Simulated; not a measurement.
A crystal relaxed with r2SCAN has space group P6_3/mmc (No. 194) and a = 3.417 Å, c = 4.478 Å.

```tsv
atom	site	x	y	z
Xx	2c	0.3333	0.6667	0.2500
O	2d	0.6667	0.3333	0.2500
```

The r2SCAN gap is indirect, 1.49 eV (H to Γ), below the direct gap of 1.52 eV at Γ. The HSE06 gap is indirect, 2.73 eV (H to Γ), below the direct gap of 2.80 eV at Γ. Meshes: r2SCAN 12×12×6, HSE06 6×6×4. r2SCAN's ε∞ is 4.3 along x and y, 4.4 along z.

Q: Which element is Xx?
A. Cd
B. Zn
C. Mg
D. Hg

A: B. Xx is Zn: ZnO in the h-MgO-type structure. Zn has 5 O at 1.97–2.24 Å; O has 5 Zn at 1.97–2.24 Å.

Simulation only: spin-unpolarised, and no claim that this is the phase found in nature.

The meshes of the hybrids are coarse, so their gaps aren't converged to the digits shown.

Cost: 8 timed runs behind this (inputs of 4 atoms) took 7.7 s to 5.4 min of wall time each (median 2.1 min), on 2 threads (processor not recorded). The program was a development build.
